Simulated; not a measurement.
All numbers below come from DFT PBE, scalar-relativistic, plane waves, PAW. All cells share a 420 eV cutoff and Γ-centred k meshes spaced at most about 0.3 Å⁻¹ (about 0.25 or finer for metals, 2π included). No spin polarisation.

These are static total energies at zero pressure.

Two forms of MgSnO₄ were relaxed alike.

A.

```
CELL_PARAMETERS angstrom
3.80247 0.00000 0.00000
-1.90124 3.29304 0.00000
0.00000 0.00000 10.29995
ATOMIC_POSITIONS crystal
Mg 0.00000 0.00000 0.00000
Sn 0.00000 0.00000 0.50000
O 0.33333 0.66667 0.50000
O 0.66667 0.33333 0.50000
O 0.33333 0.66667 0.00000
O 0.66667 0.33333 0.00000
```

B.

```
CELL_PARAMETERS angstrom
3.38391 -3.41827 0.00000
3.38391 3.41827 0.00000
0.00000 0.00000 3.21494
ATOMIC_POSITIONS crystal
Mg 0.50000 0.50000 0.00000
Sn 0.00000 0.00000 0.50000
O 0.19848 0.80152 0.00000
O 0.80152 0.19848 0.00000
O 0.30202 0.30202 0.50000
O 0.69798 0.69798 0.50000
```

Problem. Which form is favoured at zero pressure, and by what margin per atom?

Solution. B is lower, by 0.85 eV/atom. A has space group P6/mmm (No. 191), 21.5 Å³/atom and no gap on its mesh; B has Mg and Sn ordered on rutile sites, space group Cmmm (No. 65), 12.4 Å³/atom and no gap. In A, around Mg lie 6 O at 2.20 Å; around Sn lie 6 O at 2.20 Å; O on its first site is surrounded by 3 Sn at 2.20 Å and 3 O at 2.20 Å; 1 more site not described. In B, Mg is surrounded by 6 O at 2.06–2.09 Å; around Sn lie 6 O at 2.04–2.10 Å; around O on a site of symmetry m2m lie 1 Mg at 2.06 Å and 2 Sn at 2.10 Å; 1 more site not described. Both come from invented guesses.

Weakly bound directions are ill-defined at this level, which has no dispersion term (P6/mmm), and this can change margins and order among such cells. Cells relaxed within their symmetry can be saddle points.
